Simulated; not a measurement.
Molecular dynamics on a 2×2×1 supercell (16 atoms) of ZnHgTe2 (ordering on zincblende), relaxed with r2SCAN. Forces come from PBEsol in a plane-wave code: a Langevin thermostat at fixed volume, 450 K, steps of 2 fs. Classical nuclei, no spin polarisation; a few dozen steps show the first response, not equilibrium. The structure comes from a prototype and may be hypothetical.

```yaml
crystal:
  lattice:
    - [8.9423485011, 0.0, 0.0]
    - [0.0, 8.9423485011, 0.0]
    - [0.0, 0.0, 6.3731491832]
  atoms:
    - { symbol: Zn, position: [0.0, 0.0, 0.0] }
    - { symbol: Te, position: [0.0, 0.25, 0.2283073839] }
    - { symbol: Hg, position: [0.25, 0.25, 0.5] }
    - { symbol: Te, position: [0.25, 0.0, 0.7716926161] }
    - { symbol: Zn, position: [0.0, 0.5, 0.0] }
    - { symbol: Te, position: [0.0, 0.75, 0.2283073839] }
    - { symbol: Hg, position: [0.25, 0.75, 0.5] }
    - { symbol: Te, position: [0.25, 0.5, 0.7716926161] }
    - { symbol: Zn, position: [0.5, 0.0, 0.0] }
    - { symbol: Te, position: [0.5, 0.25, 0.2283073839] }
    - { symbol: Hg, position: [0.75, 0.25, 0.5] }
    - { symbol: Te, position: [0.75, 0.0, 0.7716926161] }
    - { symbol: Zn, position: [0.5, 0.5, 0.0] }
    - { symbol: Te, position: [0.5, 0.75, 0.2283073839] }
    - { symbol: Hg, position: [0.75, 0.75, 0.5] }
    - { symbol: Te, position: [0.75, 0.5, 0.7716926161] }
kpoints:
  mp_grid: { grid: [2, 2, 2] }
hamiltonian:
  xc: pbesol
scf:
  occupations: { method: fermi_dirac, width: 0.039 }
md:
  ensemble: nvt_langevin
  temperature: 450
  timestep: 2.0
  n_steps: 40
  initial_velocities: maxwell_boltzmann
  seed: 5966
```

Run as `dft run input.yaml --threads 4 --pin off --max-ram 3686MiB --backend cpu --events-out ev --progress --plain --runs-dir out`.

```tsv
step	t (fs)	T (K)	free energy F from step 0 (meV/atom)	kinetic energy (meV/atom)	largest force (eV/Å)
0	0	422	0.0	54.5	0.02
1	2	426	0.1	55.0	0.07
2	4	422	0.3	54.5	0.13
3	6	373	0.7	48.2	0.19
4	8	348	1.2	45.0	0.25
5	10	348	1.8	45.0	0.30
6	12	353	2.5	45.7	0.37
7	14	364	3.4	47.1	0.43
8	16	358	4.3	46.3	0.50
9	18	375	5.4	48.5	0.56
10	20	328	6.5	42.5	0.62
11	22	306	7.7	39.6	0.68
12	24	325	8.9	42.0	0.72
13	26	320	10.1	41.4	0.76
14	28	326	11.3	42.1	0.79
15	30	344	12.6	44.4	0.82
16	32	350	14.0	45.3	0.85
17	34	321	15.3	41.5	0.86
18	36	268	16.4	34.6	0.87
19	38	268	17.6	34.7	0.87
20	40	262	18.8	33.9	0.88
21	42	273	19.9	35.3	0.89
22	44	264	21.1	34.2	0.90
23	46	292	22.3	37.8	0.90
24	48	284	23.3	36.7	0.91
25	50	301	24.2	38.9	0.91
26	52	309	25.1	39.9	0.91
27	54	319	26.1	41.3	0.91
28	56	310	27.0	40.1	0.92
29	58	272	27.9	35.2	0.92
30	60	279	28.7	36.0	0.92
31	62	249	29.4	32.2	0.92
32	64	240	29.9	31.1	0.93
33	66	221	30.0	28.5	0.93
34	68	210	30.0	27.2	0.93
```

The temperature goes from 422 K to 210 K in 68 fs. The thermostat hasn't had time to restore it. The atoms start on their lattice sites with kinetic energy alone, so much of it first passes into potential energy. By the last step the atoms have moved 0.13 Å in the root mean square, the drift of the whole cell taken out, 0.25 Å at most. The job's limit cut the run after 34 of 40 steps.

Positions (Å) and forces (eV/Å) at step 34:
```
Zn  -0.053   0.047  -0.140     0.065  -0.071  -0.215
Te   0.018   2.232   1.402     0.582   0.153  -0.267
Hg   2.331   2.224   3.201    -0.166   0.165   0.202
Te   2.341  -0.079   4.836    -0.614   0.502   0.302
Zn   0.000   4.603   0.053    -0.154  -0.644  -0.371
Te  -0.002   6.751   1.400     0.049   0.452   0.149
Hg   2.153   6.638   3.183     0.220   0.092  -0.287
Te   2.241   4.588   4.994    -0.205  -0.864  -0.277
Zn   4.420   0.032   0.142     0.060  -0.534  -0.604
Te   4.472   2.214   1.392     0.278   0.361   0.743
Hg   6.938   2.337   3.148    -0.623  -0.208   0.491
Te   6.569  -0.067   4.865     0.392   0.513   0.026
Zn   4.422   4.450   0.113     0.136   0.084  -0.482
Te   4.394   6.675   1.415     0.343   0.150   0.595
Hg   6.829   6.693   3.140    -0.500  -0.116   0.074
Te   6.663   4.486   4.948     0.137  -0.036  -0.079
```

The PBEsol dynamics run behind this (16 atoms in its input) was stopped at its time limit after 7.6 min of wall time on 4 threads (processor not recorded). The program was a development build.
